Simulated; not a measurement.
Consider a crystal of BaSb3F in space group Pm-3m (No. 221), with Ba on 1a; Sb on 3c; F on 1b.

Method: DFT PBE, scalar-relativistic, plane waves, PAW. Cutoff 420 eV, Γ-centred mesh, Gaussian smearing, no spin polarisation.

Formation energies are uncorrected and refer to the elements' standard structures at the same level (F₂ as a molecule).

**Question.** Predict the relaxed structure.

**Answer.**

Space group Pm-3m (No. 221). a = 5.158 Å, b = 5.158 Å, c = 5.158 Å, α = 90.00°, β = 90.00°, γ = 90.00°
```json
{"atom": "Ba", "site": "1a", "symmetry": "m-3m", "x": "0.0000", "y": "0.0000", "z": "0.0000"}
{"atom": "Sb", "site": "3c", "symmetry": "4/mm.m", "x": "0.0000", "y": "0.5000", "z": "0.5000"}
{"atom": "F", "site": "1b", "symmetry": "m-3m", "x": "0.5000", "y": "0.5000", "z": "0.5000"}
```

It has the antiperovskite type. Ba has 12 Sb at 3.65 Å; Sb is surrounded by 2 F at 2.58 Å, 4 Ba at 3.65 Å and 8 Sb at 3.65 Å; around F lie 6 Sb at 2.58 Å.

**Question.** Where does its energy lie, and is it a metal?

**Answer.** The formation energy is −0.69 eV/atom. The gap on the 8×8×8 mesh of the 5-atom cell is 0 eV (a metal).

The last run used Gaussian smearing of 0.10 eV. Spin–orbit coupling, which can matter for Sb, is left out. A structure relaxed within its symmetry needn't be a true minimum. Another cell of BaSb3F relaxed alike, in I4mm, lies 235 meV/atom lower, so this cell isn't the stable form at this level.

Wall-clock times with 5 atoms in the input, where recorded: PBE single point, 4.2 s; PBE cell relaxation (3 runs), 25 s to 16 min each. They ran on one thread of Intel Xeon Platinum 8175M (Skylake/Cascade Lake). The times give a sense of scale, and aren't a controlled comparison. The hosts were shared, so the times are rough. The program was a development build.
